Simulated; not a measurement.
input.yaml

```yaml
crystal:
  lattice:
    - [3.6392993702, 0.0, 0.0]
    - [-1.8196496851, 3.1517257065, 0.0]
    - [0.0, 0.0, 5.9877497258]
  atoms:
    - { symbol: Tm, position: [0.3333333333, 0.6666666667, 0.25], spin: 1.272 }
    - { symbol: Tm, position: [0.6666666667, 0.3333333333, 0.75], spin: -1.266 }
hamiltonian:
  xc: revpbe
  pseudopotentials:
    kind: paw
    paw:
      Tm: "pseudopotentials/Tm.paw"
basis:
  ecutwfc: 420
  fft_grid_basis: typed
kpoints:
  mp_grid: { grid: [13, 13, 7], shift: [0, 0, 0] }
magnetization:
  spin_polarized: true
scf:
  occupations: { method: fermi_dirac, width: 0.05 }
output:
  stress: true
```

Output

```
Warning: where an SCF of this run starts from atoms to list the orders of its open shells, Tm (site 0, from 0) starts with 1.50 μB on its 4f shell, in the place of the 1.27 μB that the deck gives it: an open f shell starts with all that it can hold by Hund's first rule. To start from spheres of the given moment, type scf.initial_density.shell_occupations: []
Warning: where an SCF of this run starts from atoms to list the orders of its open shells, Tm (site 1, from 0) starts with -1.50 μB on its 4f shell, in the place of the -1.27 μB that the deck gives it: an open f shell starts with all that it can hold by Hund's first rule. To start from spheres of the given moment, type scf.initial_density.shell_occupations: []
Engine: dft, x86_64-unknown-linux-gnu
Pseudopotentials: kind: paw
Pseudopotential: Tm, paw, valence charge 23, recommended cutoff 420 eV (normal) 
Functional definition: revPBE
  parameter kappa = 1.245
  parameter beta = 0.06672455060314922
  exchange = pbe_x(kappa = kappa, mu = beta*pi^2/3)
  correlation = pbe_c(beta = beta)
Crystal: 2 atoms, lattice volume = 68.680 Å³
Basis set: ecut = 420 eV, 1317 PW (Γ)
Bands: 30, of which v1, the nominal top of the filled ones, is band 23 counted from 1 (22 counted from 0)
Symmetry: 12 space group operations
Space group: P-6m2 (ITA 187), of the structure as read, at distance tolerance 4.1e-5 Å
Magnetic group: BNS 187.209 (UNI 1439), of the structure as read, at distance tolerance 4.1e-5 Å
k-points: 84 of 1183 (time reversal used)
Non-local potential: Tm, projectors of the file, l = 0: 3, l = 1: 2, l = 2: 2, l = 3: 3
PAW form: soft (Blöchl's): semilocal exchange-correlation on the pseudo side does not see the compensation charge
PAW frozen core: Tm, regenerated for the run's functional, and the local potential with it (the file was generated under x = pbe(κ = 0.804, μ = 0.2195149727645171), c = pbe(β = 0.06672455060314922))
PAW one-centre angular grid: Tm, 590 points (default); XC on 64 Gauss nodes
Initial density: superposition of atomic densities (chi_scale 0.1, normalization cell)
Starting moments: Σ|m| = 2.538 μB on 2 of 2 sites
Initial wavefunctions: pseudopotential atomic-orbital guess
Functional: x = revpbe(κ = 1.245, μ = 0.2195149727645171), c = pbe(β = 0.06672455060314922)
SCF iter   1: F=—  HF=-25839.978333 eV  |F-HF|=—  |Δ(HF+E_count)|=         —  Δρ=1.18e-2 (↑1.18e-2 ↓1.18e-2)  dr2=1.41e-1  dr2_m=5.53e-2  M=0.000 μB ∫|m|=2.787 μB  β_m=0.30  ethr=3.10e-3  ⟨swp⟩=5.3  Hψ=20978  notcnv=0  defer=3
Mixer restart at iter 1: flushing history
spin=Collinear: Kerker preconditioning applied to the charge; magnetization (m = ρ↑ − ρ↓) channel mixes plain (no charge-response kernel on spin).
SCF iter   2: F=—  HF=-25840.147106 eV  |F-HF|=—  |Δ(HF+E_count)|=   1.69e-1  Δρ=8.91e-3 (↑8.91e-3 ↓8.91e-3)  dr2=5.50e-2  dr2_m=4.09e-2  M=-0.000 μB ∫|m|=2.755 μB  β_m=0.60  ethr=3.07e-4  ⟨swp⟩=3.1  Hψ=11975  notcnv=0  defer=56
...
spin=Collinear: Kerker preconditioning applied to the charge; magnetization (m = ρ↑ − ρ↓) channel mixes plain (no charge-response kernel on spin).
SCF iter   2: F=—  HF=-25840.132568 eV  |F-HF|=—  |Δ(HF+E_count)|=   6.68e-5  Δρ=1.86e-3 (↑6.40e-4 ↓1.86e-3)  dr2=2.25e-3  dr2_m=5.69e-4  M=-0.011 μB ∫|m|=2.602 μB  ethr=2.17e-6  ⟨swp⟩=2.1  Hψ=192665  notcnv=0
SCF iter   3: F=—  HF=-25840.132520 eV  |F-HF|=—  |Δ(HF+E_count)|=   4.84e-5  Δρ=1.94e-3 (↑1.94e-3 ↓1.85e-3)  dr2=4.68e-3  dr2_m=1.11e-3  M=0.027 μB ∫|m|=2.612 μB  ethr=2.17e-6  ⟨swp⟩=1.7  Hψ=85104  notcnv=0
SCF iter   4: F=—  HF=-25840.132500 eV  |F-HF|=—  |Δ(HF+E_count)|=   1.97e-5  Δρ=5.78e-4 (↑5.78e-4 ↓4.85e-4)  dr2=3.77e-4  dr2_m=8.86e-5  M=0.009 μB ∫|m|=2.612 μB  ethr=2.17e-6  ⟨swp⟩=1.1  Hψ=76644  notcnv=0
SCF iter   5: F=—  HF=-25840.132499 eV  |F-HF|=—  |Δ(HF+E_count)|=   1.23e-6  Δρ=1.45e-5 (↑1.45e-5 ↓7.54e-6)  dr2=2.26e-7  dr2_m=3.58e-8  M=0.002 μB ∫|m|=2.612 μB  ethr=1.51e-6  ⟨swp⟩=1.0  Hψ=75776  notcnv=0
SCF iter   6: F=-25840.132499 eV  HF=-25840.132499 eV  |F-HF|=4.58e-9  |Δ(HF+E_count)|=   7.80e-7  Δρ=3.63e-6 (↑3.63e-6 ↓2.65e-6)  dr2=8.19e-9  dr2_m=2.59e-9  M=0.002 μB ∫|m|=2.612 μB  ethr=2.17e-10  ⟨swp⟩=3.2  Hψ=157747  notcnv=0
an SCF along what the orbitals of the run's state read of its open shells (or to have them read: on a GPU, or by another smearing), with 11 of the crystal's symmetry operations given up (592 k-points in place of 84), reached no lower state that the run goes on to. This is no proof of a minimum
SCF converged after 57 iterations
Magnetization: 0.0021 μB (23.0011 up, 22.9989 down)
Absolute magnetization: 2.6052 μB (∫|ρ↑−ρ↓|, with the PAW one-centre terms)
Spin contamination: 0.8417 ħ² per cell (⟨S²⟩ above its minimum at these occupations)
Per-site moments (μB) at R_I (Å): [(1.2876410727326477, 1.5012109901908508), (-1.2899637339372425, 1.5012109901908508)]
Free energy (F): -25840.132501 eV
Harris-Foulkes:  -25840.132501 eV  (|F-HF|=7.81e-8)
Internal energy: -25839.990015 eV  (E = F + TS)
E sigma→0 (E₀):  -25840.061258 eV
Entropy (-TS):   -0.142486 eV (-71.243 meV/atom)
Fermi energy:    10.923931 eV
--- Per-component energies (eV) ---
  E_band       = -11.114111
  E_kinetic    = 704.028026
  E_local      = -12558.370274  (includes V_loc(G=0)·N_el)
  E_nonlocal   = 2989.581353
  E_hartree    = 5276.463448
  E_xc         = -332.134659
  E_vxc        = -389.788213  (∫ρ·V_xc dr)
  E_paw        = -15150.814304  (= ΣΔE_a)
  E_vpaw       = -1309.493154  (= ΣTr[D̂ρ^β])
  E_aug_tail   = -0.000066  (compensation charges beyond the density's cutoff)
  E_ewald      = -6768.534009
  E_core_change = -0.209532  (= ΣΔE_core)
  E_smearing   = -0.142486  (= −TS)
  E_closure    = 0.000000  (closes the sum)
  Σ components = -25840.132501   (vs F -25840.132501, Δ=0.00e0)
--- Stress (GPa, compression-positive) ---
        1.453829       0.000000       0.000000
        0.000000       1.389039      -0.025292
        0.000000      -0.025285       1.559243
  P = ⅓ Tr σ = 1.4674 GPa (14.674 kbar)
--- Band table (eV; the first three rows and the last of 644) ---
  k-point 0 ↑: bands = ["-39.5859", "-39.0377", "-12.9497", "-12.6879", "-12.6606", "-12.3754", "-12.2974", "-12.2969", "5.7944", "8.7808", "9.0477", "9.6247", "9.6461", "9.7642", "9.7665", "9.8166", "9.9068", "10.3337", "10.4338", "10.4547", "10.4668", "10.8247", "10.8671", "10.9344", "11.4748", "13.6637", "13.6728", "13.7247", "14.2830", "14.3305"]
  k-point 1 ↑: bands = ["-39.5859", "-39.0378", "-12.9357", "-12.6875", "-12.6603", "-12.3913", "-12.2979", "-12.2974", "5.9187", "8.7811", "8.8249", "9.6202", "9.6441", "9.7644", "9.7665", "9.8167", "9.9068", "10.3328", "10.4343", "10.4552", "10.4676", "10.8240", "10.8688", "10.9353", "11.5646", "13.5246", "13.6246", "13.6758", "14.1853", "14.2319"]
  k-point 2 ↑: bands = ["-39.5857", "-39.0379", "-12.9007", "-12.6867", "-12.6594", "-12.4306", "-12.2988", "-12.2984", "6.2798", "8.2527", "8.7818", "9.6174", "9.6393", "9.7648", "9.7666", "9.8170", "9.9069", "10.3341", "10.4356", "10.4564", "10.4694", "10.8254", "10.8710", "10.9375", "11.8170", "13.1554", "13.5670", "13.6170", "13.9672", "14.0100"]
  k-point 321 ↓: bands = ["-39.5782", "-39.0085", "-12.9687", "-12.8417", "-12.8122", "-12.5127", "-12.4085", "-12.4004", "9.2477", "9.3228", "9.4076", "9.4386", "9.6591", "9.7694", "9.7747", "9.7989", "9.8729", "10.3031", "10.3113", "10.3261", "10.7062", "10.7813", "10.8373", "11.1113", "11.5780", "11.6178", "12.3976", "12.4107", "14.0224", "14.7028"]
```

Open f shells have many self-consistent states, so the state found may not be the lowest.

Timing: the revPBE equation of state behind this (2 atoms in its input) needed 11 min of wall time on 4 threads (processor not recorded). The program was a development build.
